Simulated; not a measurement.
input.yaml

```yaml
crystal:
  lattice:
    - [-1.3745984218, 1.3745984218, 1.3745984218]
    - [1.3745984218, -1.3745984218, 1.3745984218]
    - [1.3745984218, 1.3745984218, -1.3745984218]
  atoms:
    - { symbol: Fe, position: [0.0, 0.0, 0.0], spin: 1.974 }
hamiltonian:
  xc: lda
  pseudopotentials:
    kind: paw
    paw:
      Fe: "pseudopotentials/Fe.paw"
basis:
  ecutwfc: 420
  fft_grid_basis: typed
kpoints:
  mp_grid: { grid: [26, 26, 26], shift: [0, 0, 0] }
magnetization:
  spin_polarized: true
scf:
  occupations: { method: fermi_dirac, width: 0.05 }
```

Terminal output

```
Warning: the record states the generating functional pbe (its physics header spells it `PBE`), which answers neither for hamiltonian.xc's functional nor for the lda family's — results may be inconsistent (PPs are generated against a specific XC)
Engine: dft, x86_64-unknown-linux-gnu
Pseudopotentials: kind: paw
Pseudopotential: Fe, paw, valence charge 16, recommended cutoff 420 eV (normal) 
Functional definition: SPW92
  exchange = slater_x
  correlation = pw_c
Crystal: 1 atoms, lattice volume = 10.389 Å³
Basis set: ecut = 420 eV, 201 PW (Γ)
Bands: 13, of which v1, the nominal top of the filled ones, is band 8 counted from 1 (7 counted from 0)
Symmetry: 48 space group operations
Space group: Im-3m (ITA 229), of the structure as read, at distance tolerance 2.2e-5 Å
Magnetic group: BNS 229.140 (UNI 1642), of the structure as read, at distance tolerance 2.2e-5 Å
k-points: 511 of 17576
Non-local potential: Fe, projectors of the file, l = 0: 3, l = 1: 2, l = 2: 3, l = 3: 1
PAW form: soft (Blöchl's): semilocal exchange-correlation on the pseudo side does not see the compensation charge
PAW frozen core: Fe, regenerated for the run's functional, and the local potential with it (the file was generated under x = pbe(κ = 0.804, μ = 0.2195149727645171), c = pbe(β = 0.06672455060314922))
PAW one-centre angular grid: Fe, 590 points (default); XC on 64 Gauss nodes
Initial density: superposition of atomic densities (chi_scale 0.1, normalization cell)
Starting moments: Σ|m| = 1.974 μB on 1 of 1 site
Initial wavefunctions: pseudopotential atomic-orbital guess
Functional: x = slater, c = lda
SCF iter   1: F=—  HF=-4420.156975 eV  |F-HF|=—  |Δ(HF+E_count)|=         —  Δρ=1.13e-1 (↑8.33e-2 ↓1.13e-1)  dr2=2.36e0  dr2_m=8.28e-2  M=1.837 μB ∫|m|=1.846 μB  β_m=0.30  ethr=3.10e-3  ⟨swp⟩=5.1  Hψ=66021  notcnv=0
Mixer restart at iter 1: flushing history
SCF iter   2: F=—  HF=-4419.162075 eV  |F-HF|=—  |Δ(HF+E_count)|=   9.95e-1  Δρ=5.88e-2 (↑5.88e-2 ↓3.96e-2)  dr2=3.10e-2  dr2_m=2.23e-1  M=2.037 μB ∫|m|=2.065 μB  β_m=0.29  ethr=3.10e-3  ⟨swp⟩=3.7  Hψ=36149  notcnv=0  defer=388
SCF iter   3: F=—  HF=-4419.441100 eV  |F-HF|=—  |Δ(HF+E_count)|=   2.79e-1  Δρ=3.55e-2 (↑3.55e-2 ↓3.14e-2)  dr2=3.85e-3  dr2_m=1.04e-1  M=2.012 μB ∫|m|=2.044 μB  β_m=0.64  ethr=1.94e-4  ⟨swp⟩=3.0  Hψ=29054  notcnv=0  defer=401
SCF iter   4: F=—  HF=-4419.923090 eV  |F-HF|=—  |Δ(HF+E_count)|=   4.82e-1  Δρ=1.59e-2 (↑1.59e-2 ↓3.64e-3)  dr2=2.73e-2  dr2_m=3.99e-3  M=2.014 μB ∫|m|=2.059 μB  β_m=0.82  ethr=2.41e-5  ⟨swp⟩=2.9  Hψ=30499  notcnv=0  defer=401
SCF iter   5: F=—  HF=-4419.944447 eV  |F-HF|=—  |Δ(HF+E_count)|=   2.14e-2  Δρ=1.51e-3 (↑4.54e-4 ↓1.51e-3)  dr2=1.80e-4  dr2_m=5.52e-5  M=1.992 μB ∫|m|=2.038 μB  β_m=0.71  ethr=2.41e-5  ⟨swp⟩=2.4  Hψ=28857  notcnv=0  defer=395
SCF iter   6: F=—  HF=-4419.944290 eV  |F-HF|=—  |Δ(HF+E_count)|=   1.56e-4  Δρ=4.93e-4 (↑3.59e-4 ↓4.93e-4)  dr2=4.46e-5  dr2_m=4.70e-6  M=1.990 μB ∫|m|=2.036 μB  β_m=0.86  ethr=1.13e-6  ⟨swp⟩=1.0  Hψ=16145  notcnv=0  defer=395
SCF iter   7: F=—  HF=-4419.944417 eV  |F-HF|=—  |Δ(HF+E_count)|=   1.27e-4  Δρ=1.28e-4 (↑1.28e-4 ↓5.92e-5)  dr2=3.17e-7  dr2_m=8.09e-7  M=1.988 μB ∫|m|=2.034 μB  β_m=0.82  ethr=2.79e-7  ⟨swp⟩=2.1  Hψ=17746  notcnv=0  defer=395
SCF iter   8: F=—  HF=-4419.944417 eV  |F-HF|=—  |Δ(HF+E_count)|=   2.80e-8  Δρ=6.29e-6 (↑4.29e-6 ↓6.29e-6)  dr2=6.90e-9  dr2_m=8.14e-10  M=1.988 μB ∫|m|=2.034 μB  β_m=0.88  ethr=1.98e-9  ⟨swp⟩=2.2  Hψ=21003  notcnv=0  defer=395
SCF iter   9: F=-4419.944417 eV  HF=-4419.944417 eV  |F-HF|=4.55e-12  |Δ(HF+E_count)|=   1.60e-8  Δρ=3.19e-7 (↑3.19e-7 ↓2.82e-7)  dr2=1.55e-11  dr2_m=3.66e-12  M=1.988 μB ∫|m|=2.034 μB  ethr=4.31e-11  ⟨swp⟩=1.2  Hψ=35311  notcnv=0
SCF 1 converged in 9 iterations: F = -4419.944417 eV  dr2 = 1.55e-11
SCF converged after 9 iterations
Magnetization: 1.9879 μB (8.9940 up, 7.0060 down)
Absolute magnetization: 2.0342 μB (∫|ρ↑−ρ↓|, with the PAW one-centre terms)
Spin contamination: 0.0179 ħ² per cell (⟨S²⟩ above its minimum at these occupations)
Per-site moments (μB) at R_I (Å): [(1.988098971602558, 0.9821106514566577)]
Free energy (F): -4419.944417 eV
Harris-Foulkes:  -4419.944417 eV  (|F-HF|=4.55e-12)
Internal energy: -4419.936520 eV  (E = F + TS)
E sigma→0 (E₀):  -4419.940469 eV
Entropy (-TS):   -0.007897 eV (-7.897 meV/atom)
Fermi energy:    20.351638 eV
--- Per-component energies (eV) ---
  E_band       = -183.218688
  E_kinetic    = 354.051481
  E_local      = -1957.187897  (includes V_loc(G=0)·N_el)
  E_nonlocal   = 221.324277
  E_hartree    = 824.745553
  E_xc         = -118.289181
  E_vxc        = -153.112082  (∫ρ·V_xc dr)
  E_paw        = -1305.117938  (= ΣΔE_a)
  E_vpaw       = -297.786711  (= ΣTr[D̂ρ^β])
  E_aug_tail   = 0.000938  (compensation charges beyond the density's cutoff)
  E_ewald      = -2439.865289
  E_core_change = 0.401536  (= ΣΔE_core)
  E_smearing   = -0.007897  (= −TS)
  E_closure    = 0.000000  (closes the sum)
  Σ components = -4419.944417   (vs F -4419.944417, Δ=0.00e0)
```

The run behind this needed 19 s (wall time) on 2 threads (processor not recorded). The program was a development build.
